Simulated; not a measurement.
Method: DFT PBE, scalar-relativistic, plane waves, PAW. All cells share a 420 eV cutoff and Γ-centred k meshes spaced at most about 0.3 Å⁻¹ (about 0.25 or finer for metals, 2π included). No spin polarisation.

Each guess is relaxed in cell and atoms at zero pressure, on a coarse mesh first where it starts far from rest and then on a converged one. The steps can't lower the symmetry of the start, but it can rise. Energies are static (0 K, no zero-point motion).

Two unrelaxed guesses for Si2I:

A.

Space group P-3m1 (No. 164). a = 3.839 Å, b = 3.839 Å, c = 6.187 Å, α = 90.00°, β = 90.00°, γ = 120.00°
```tsv
atom	site	symmetry	x	y	z
Si	2d	3m.	0.3333	0.6667	0.2492
I	1a	-3m.	0.0000	0.0000	0.0000
```

B.

Space group Fd-3m:1 (No. 227). a = 8.289 Å, b = 8.289 Å, c = 8.289 Å, α = 90.00°, β = 90.00°, γ = 90.00°
```csv
atom,site,symmetry,x,y,z
Si,16c,.-3m,0.8750,0.8750,0.1250
I,8b,-43m,0.2500,0.7500,0.2500
```

Problem. Do they relax into the same structure? If not, which is lower?

Solution. No. A ends lower, by 0.46 eV/atom. A: P-3m1 at 26.3 Å³/atom → P-3m1 at 23.8 Å³/atom; B: Fd-3m at 23.7 Å³/atom → Fd-3m at 21.3 Å³/atom. Counting I atoms around Si (those within 1.25 times the shortest such distance or 1.15 times the sum of covalent radii, 1.27 where that leaves under three; a plus sign parts nearer from farther groups; the shortest distance is added where it exceeds 1.18 times the sum of covalent radii), the end of A has Si 3+3 from 3.2 Å and the end of B has Si 6 from 3.3 Å. The end of A holds Si–Si nets (shortest 2.39 Å); in the end of B the shortest Si–Si distance is 2.83 Å, near bonding range too. End of A. Conventional cell: a = 3.935 Å, c = 5.332 Å. Around Si lie 3 Si at 2.39 Å and 3 I at 3.23 Å; I is surrounded by 6 Si at 3.23 Å. End of B. Conventional cell: a = 7.996 Å. Si has 6 Si at 2.83 Å and 6 I at 3.32 Å; around I lie 12 Si at 3.32 Å and 4 I at 3.46 Å.

Ends held by symmetry can be saddle points. Neither end is the lowest form computed: that has space group P4/nmm (No. 129) and lies 42 meV/atom below the better end. Even the lowest of the cells shown lies +0.35 eV/atom against the elements. These runs have no spin–orbit coupling, which can matter for I. In P-3m1 an odd number of electrons in the primitive cell allows no gap without spin; a larger cell or a magnetic state could open one. Some types were kept out of the candidates beforehand, so the set may lack a known form.
